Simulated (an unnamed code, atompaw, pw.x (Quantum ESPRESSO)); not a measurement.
## From atom to crystal: PAW (atompaw) potential for Si

| Quantity | Value |
| --- | --- |
| Element | silicon |
| Generator | atompaw 4.2.0.5 |
| Type | PAW |
| Functional | PBE |
| Relativity | scalar-relativistic |
| Frozen core | [Ne] |
| Valence charge | 4 |
| Reference configuration | 3s2 3p2 |
| Partial waves | 3s (bound): rc 2.25 bohr; 3s channel at -0.4 Ry: rc 2.25 bohr; 3p (bound): rc 2.10 bohr; 3p channel at 3.75 Ry: rc 2.25 bohr; 3d channel at 0.1 Ry: rc 2.25 bohr; 3d channel at 1 Ry: rc 2.25 bohr |
| Local potential | troulliermartins scheme with l = 3 at 0 Ry, radius 1.50 bohr |
| Core correction | smooth core density matched at 2.00 bohr |
| Augmentation charge | besselshape compensation charge, radius 2.20 bohr; PAW radius 2.25 bohr; waves and projectors: custom polynom2 7 10 vanderbiltortho |

Crystal test: sc Si in pw.x 7.5, no spin, 13³ k-points, Fermi–Dirac smearing 0.01 Ry, cutoffs 40/400 Ry. The reference is all-electron LAPW (unnamed code) with the same functional, mesh and smearing; V0 and B0 come from Birch–Murnaghan fits to the pressures at five volumes. Errors are pseudo minus all-electron; Δ is the rms difference of the E(V) curves that follow from these fits, minima aligned, over ±6 % about the mean V0. Mesh and smearing are coarse, so the numbers serve the comparison and aren't converged zero-temperature values; the lattice is a test structure that the element need not adopt.

```json
{"V (Å³/atom)": "15.506", "P all-electron (GPa)": "5.60", "P pseudo (GPa)": "5.43"}
{"V (Å³/atom)": "15.914", "P all-electron (GPa)": "2.57", "P pseudo (GPa)": "2.41"}
{"V (Å³/atom)": "16.322", "P all-electron (GPa)": "-0.08", "P pseudo (GPa)": "-0.24"}
{"V (Å³/atom)": "16.730", "P all-electron (GPa)": "-2.40", "P pseudo (GPa)": "-2.55"}
{"V (Å³/atom)": "17.138", "P all-electron (GPa)": "-4.42", "P pseudo (GPa)": "-4.57"}
```

All-electron: a0 = 2.536 Å (V0 = 16.31 Å³/atom), B0 = 99.3 GPa.

Pseudopotential: mean pressure error (GPa): -0.16; a0 (Å): 2.535; a0 error (%): -0.05; B0 error (%): +0.6; Δ (meV/atom): 0.6.

Task: At the middle volume, how do free energy and pressure move when the wave cutoff is lowered (ecutrho held at 400 Ry)?

Result:

| cutoff (Ry) | shift of F (meV/atom) | shift of P (GPa) |
| --- | --- | --- |
| 18 | +2.5 | +0.02 |
| 24 | +1.3 | -0.01 |
| 32 | +0.3 | -0.01 |

Input at the middle volume:

```
&control
  calculation='scf', prefix='x', pseudo_dir='./', outdir='./tmp', tstress=.true., disk_io='none'
/
&system
  ibrav=0, nat=1, ntyp=1, ecutwfc=40, ecutrho=400, nbnd=9,
  occupations='smearing', smearing='fd', degauss=0.01
/
&electrons
  conv_thr=1e-09, mixing_beta=0.4, electron_maxstep=70
/
ATOMIC_SPECIES
Si 1.0 Si.UPF
CELL_PARAMETERS angstrom
  2.53663389 0.00000000 0.00000000
  0.00000000 2.53663389 0.00000000
  0.00000000 0.00000000 2.53663389
ATOMIC_POSITIONS crystal
Si 0.0000 0.0000 0.0000
K_POINTS automatic
13 13 13 0 0 0
```

```bash
pw.x < Si.scf.in > Si.scf.out
```

Lines of the output:

```
Message from routine setup:
     using ibrav=0 with symmetry is DISCOURAGED, use correct ibrav instead
     lattice parameter (alat)  =       4.7935  a.u.
     unit-cell volume          =     110.1463 (a.u.)^3
     number of electrons       =         4.00
     number of Kohn-Sham states=            9
     kinetic-energy cutoff     =      40.0000  Ry
     charge density cutoff     =     400.0000  Ry
     scf convergence threshold =      1.0E-09
     Exchange-correlation= SLA PW PBX PBC
     number of k points=    84  Fermi-Dirac smearing, width (Ry)=  0.0100
     iteration #  1     ecut=    40.00 Ry     beta= 0.40
     total energy              =     -46.70135703 Ry
     estimated scf accuracy    <       0.00362476 Ry
     iteration #  2     ecut=    40.00 Ry     beta= 0.40
     total energy              =     -46.70184572 Ry
     estimated scf accuracy    <       0.00135626 Ry
     iteration #  3     ecut=    40.00 Ry     beta= 0.40
     negative rho (up, down):  2.087E-06 0.000E+00
     total energy              =     -46.70206554 Ry
     estimated scf accuracy    <       0.00000723 Ry
     iteration #  4     ecut=    40.00 Ry     beta= 0.40
     negative rho (up, down):  5.024E-06 0.000E+00
     total energy              =     -46.70213112 Ry
     estimated scf accuracy    <       0.00000724 Ry
     iteration #  5     ecut=    40.00 Ry     beta= 0.40
     negative rho (up, down):  1.702E-04 0.000E+00
     total energy              =     -46.70214796 Ry
     estimated scf accuracy    <       0.00000456 Ry
     iteration #  6     ecut=    40.00 Ry     beta= 0.40
     negative rho (up, down):  1.652E-04 0.000E+00
     total energy              =     -46.70215134 Ry
     estimated scf accuracy    <       0.00000088 Ry
     iteration #  7     ecut=    40.00 Ry     beta= 0.40
     negative rho (up, down):  2.056E-04 0.000E+00
     total energy              =     -46.70215429 Ry
     estimated scf accuracy    <       0.00000076 Ry
     iteration #  8     ecut=    40.00 Ry     beta= 0.40
     negative rho (up, down):  8.490E-05 0.000E+00
     total energy              =     -46.70214868 Ry
     estimated scf accuracy    <       0.00000187 Ry
     iteration #  9     ecut=    40.00 Ry     beta= 0.40
     negative rho (up, down):  1.015E-04 0.000E+00
     total energy              =     -46.70214950 Ry
     estimated scf accuracy    <       0.00000007 Ry
     iteration # 10     ecut=    40.00 Ry     beta= 0.40
     negative rho (up, down):  1.020E-04 0.000E+00
     total energy              =     -46.70214952 Ry
     estimated scf accuracy    <          1.7E-09 Ry
     iteration # 11     ecut=    40.00 Ry     beta= 0.40
     negative rho (up, down):  1.028E-04 0.000E+00
     total energy              =     -46.70214952 Ry
     estimated scf accuracy    <          1.0E-09 Ry
     iteration # 12     ecut=    40.00 Ry     beta= 0.40
     negative rho (up, down):  1.027E-04 0.000E+00
     the Fermi energy is     8.7058 ev
!    total energy              =     -46.70214952 Ry
     estimated scf accuracy    <          5.6E-11 Ry
     smearing contrib. (-TS)   =      -0.00205027 Ry
     The total energy is F=E-TS. E is the sum of the following terms:
     one-electron contribution =       4.35957985 Ry
     hartree contribution      =       0.13480517 Ry
     xc contribution           =      -2.48934945 Ry
     ewald contribution        =      -9.47039727 Ry
     one-center paw contrib.   =     -39.23473754 Ry
     convergence has been achieved in  12 iterations
     negative rho (up, down):  1.027E-04 0.000E+00
          total   stress  (Ry/bohr**3)                   (kbar)     P=       -2.41
     Message from routine punch:
     Nothing written, as per user request (disk_io='none')
```

The run at the middle volume (84 k-points, 12 iterations) took about 8.8 s on one core of a shared host (Intel(R) Xeon(R) Platinum 8488C, 192 threads, 744 GiB, load 79).
